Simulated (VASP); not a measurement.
# InSe: energy and pressure at two fixed cells, by functional and dispersion

InSe, P1 (no. 1), 8 atoms in the cell.

The cell is changed on purpose: last atom moved by 0.05 Å along a1+a2+a3.

| Functional | Dispersion | Pressure on the cell in POSCAR.step2 (GPa) | Gap of the cell in POSCAR.step2 on the mesh (eV) | Dispersion term (eV/cell) |
|---|---|---|---|---|
| PBE, VDW_D = 12.0 | TS | 6.4 | 0.00 | -2.2789 |
| PBE, VDW_D = 20.0 | TS | 6.8 | 0.00 | -2.1883 |
| PBE, VDW_D = 28.0 | TS | 7.2 | 0.00 | -2.1721 |
| PBE, VDW_D = 0.5 | ULG | 6.2 | 0.00 | -2.4064 |
| PBE, VDW_D = 0.6966 | ULG | 6.4 | 0.00 | -2.0842 |
| PBE, VDW_D = 0.9 | ULG | 6.6 | 0.00 | -1.8612 |

Limits: A zero gap at this level doesn't show that the crystal is a metal.

## Input of the first row

INCAR:
```
SYSTEM = InSe
PREC = Accurate ; ENCUT = 520
EDIFF = 1E-7 ; ISMEAR = 0
SIGMA = 0.02 ; LREAL = .FALSE.
LASPH = .TRUE. ; GGA_COMPAT = .FALSE.
ALGO = Normal ; NELM = 150
ISIF = 2 ; LWAVE = .FALSE.
LCHARG = .FALSE. ; GGA = PE
IVDW = 2 ; VDW_D = 12.0
NBANDS = 48 ; KPAR = 4
```

KPOINTS:
```
k-points
0
Gamma
  6 6 2
```

POSCAR.step1:
```
InSe
1.0
    4.0901016179      0.0000000000      0.0000000000
   -2.0450508090      3.5421319051      0.0000000000
    0.0000000000      0.0000000000     17.0976346645
In Se
4 4
Direct
    0.6666666667      0.3333333333      0.8430000000
    0.3333333333      0.6666666667      0.3430000000
    0.6666666667      0.3333333333      0.6570000000
    0.3333333333      0.6666666667      0.1570000000
    0.6666666667      0.3333333333      0.3980000000
    0.3333333333      0.6666666667      0.8980000000
    0.6666666667      0.3333333333      0.1020000000
    0.3333333333      0.6666666667      0.6020000000
```

POSCAR.step2:
```
InSe
1.0
    4.0500000000      0.0000000000      0.0000000000
   -2.0250000000      3.5074028853      0.0000000000
    0.0000000000      0.0000000000     16.9300000000
In Se
4 4
Direct
    0.6666666700      0.3333333300      0.8430000000
    0.3333333300      0.6666666700      0.3430000000
    0.6666666700      0.3333333300      0.6570000000
    0.3333333300      0.6666666700      0.1570000000
    0.6666666700      0.3333333300      0.3980000000
    0.3333333300      0.6666666700      0.8980000000
    0.6666666700      0.3333333300      0.1020000000
    0.3362056300      0.6695389600      0.6048723000
```

Commands (each step's output is kept before the next begins):
```
cat potpaw_PBE.64/In_d/POTCAR potpaw_PBE.64/Se/POTCAR > POTCAR
cp POSCAR.step1 POSCAR
mpirun -np 4 vasp_std > vasp.out
rm WAVECAR CHG
cp POSCAR.step2 POSCAR
mpirun -np 4 vasp_std > vasp.out
```

Changes of the last row against the first:
```
(all steps)
- IVDW = 2
- VDW_D = 12.0
+ IVDW = 3
+ VDW_D = 0.9
```

VASP 6.6.1 took 166 s on 4 cores (Intel Xeon 6975P-C (Granite Rapids)), a shared host.
